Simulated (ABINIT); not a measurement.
Input of an ABINIT 10.8.3 (patched build) run:

The input run.abi:

```
# Pseudopotentials
pp_dirpath "./"
pseudos "Cu.GGA_PBE-JTH.xml, O.GGA_PBE-JTH.xml"

# Structure
acell 5.3598776583 5.3598776558 5.2309750363
rprim
     1.0000000000     0.0000000000     0.0000000000
    -0.4999999985     0.8660254047     0.0000000000
     0.0000000000     0.0000000000     1.0000000000
ntypat 2
znucl 29 8
natom 2
typat 1 2
chkprim 0
chksymtnons 0
tolsym 1.0e-6
xred
            0.0            0.0            0.0
            2/3            1/3            1/2

# Plane-wave basis
ecut 26.0
pawecutdg 48.0
pawxcdev 0
ecutsm 0.5

# k points
kptopt 1
ngkpt 8 8 8
nshiftk 1
shiftk 0.0 0.0 0.0

# Exchange and correlation
ixc -116133

# Bands and occupations
nband 17
occopt 3
tsmear 0.00183747

# SCF cycle
nstep 80
tolvrs 1.0e-10

# Output
iomode 3
prteig 0
prtebands 0
prtwf 0
prtden 0

# Relaxation
ionmov 2
optcell 2
ntime 50
tolmxf 2.0e-5
dilatmx 1.08
```

Potentials or basis: JTH PAW PBE v2.0.

Launch:

```bash
$ abinit run.abi > log 2>&1
```

(1) Estimate the relaxed cell.

(2) Estimate the band gap on the k mesh.

## Answers

(1) a = 2.834 Å, b = 2.834 Å, c = 2.653 Å, α = 90.00°, β = 90.00°, γ = 120.00°.

(2) none (metal or under the smearing width).

Caveat: an odd number of electrons without spin polarisation forces a metal; a magnetic or distorted state may lie lower; the run has no spin polarisation; semilocal functionals often make such compounds metallic where correlation or magnetic order opens a gap, which also shifts bond lengths.

The PBEsol cell relaxation behind this (2 atoms in its input) needed 2.1 min on one thread of Intel Xeon 6975P-C (Granite Rapids). The host was shared with other jobs, which can slow a run.
